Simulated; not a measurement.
# Levels of theory for KBr (honeycomb monolayer)

All numbers come from an electronic-structure code. Values at 0 K without nuclear motion; no magnetic order is allowed, and the phase may be a hypothetical one.

The cell is a free-standing honeycomb monolayer of KBr; cell and atoms were relaxed with r2SCAN. In-plane lattice: a = 5.428 Å, b = 5.428 Å, γ = 120.0°; thickness between the outer nuclei 0.01 Å. K has 3 Br at 3.13 Å; Br has 3 K at 3.13 Å.

Band edges at fixed r2SCAN geometry:
```json
{"level": "LDA", "k mesh": "6×6×1", "gap (eV)": "4.32", "kind": "indirect", "edges": "K → Γ", "least direct gap (eV)": "4.35"}
{"level": "PBE", "k mesh": "6×6×1", "gap (eV)": "4.36", "kind": "indirect", "edges": "K → Γ", "least direct gap (eV)": "4.39"}
{"level": "PBE+SOC", "k mesh": "6×6×1", "gap (eV)": "4.27", "kind": "indirect", "edges": "M → Γ", "least direct gap (eV)": "4.30"}
{"level": "r2SCAN", "k mesh": "6×6×1", "gap (eV)": "5.17", "kind": "indirect", "edges": "K → Γ", "least direct gap (eV)": "5.20"}
{"level": "HSE06", "k mesh": "6×6×1", "gap (eV)": "5.43", "kind": "indirect", "edges": "K → Γ", "least direct gap (eV)": "5.45"}
{"level": "HSE06+SOC", "k mesh": "6×6×1", "gap (eV)": "5.33", "kind": "indirect", "edges": "M → Γ", "least direct gap (eV)": "5.35"}
{"level": "PBE0", "k mesh": "6×6×1", "gap (eV)": "6.14", "kind": "indirect", "edges": "K → Γ", "least direct gap (eV)": "6.16"}
```
PBE: smearing of 0.02 eV; the others have fixed occupations.
Wave cutoffs: 420 eV, 500 eV (r2SCAN). Set aside, since their points miss a band edge that the other levels read or their mesh is too coarse: LC-ωPBE, Hartree-Fock.

HSE06 gives an indirect gap of 5.43 eV, from K to Γ; the least direct gap is 5.45 eV at Γ. Spin-orbit coupling changes the PBE gap by -0.09 eV, to 4.27 eV. Spin-orbit coupling changes the HSE06 gap by -0.10 eV, to 5.33 eV.

r2SCAN covers 76 % of the step from PBE to HSE06. Spin-orbit coupling moves the least or the direct gap by up to 0.10 eV, so it has to be included where a tenth of an eV counts. Direct and least gap lie within 0.04 eV at some levels, so the kind of gap isn't settled.

Only the levels marked +SOC include spin-orbit coupling.

Cost: 9 timed runs behind this (inputs of 2 atoms) needed 3.2 to 38 s of wall time each (median 9.4 s), on 2 threads of AMD EPYC 7R13 (Zen 3), plus one NVIDIA H100 GPU for 6 of the runs. Among them: r2SCAN relaxation, 3.2 s on one NVIDIA H100 GPU, with 2 threads; LDA single point, 3.6 s on 2 threads; PBE band structure, 6.2 s on 2 threads; PBE relaxation, 12 s on one NVIDIA H100 GPU, with 2 threads; HSE06 single point, 25 s on one NVIDIA H100 GPU, with 2 threads; PBE0 single point, 27 s on one NVIDIA H100 GPU, with 2 threads. Each time covers all that its run computed. The hosts were shared with other jobs. The program was a development build.
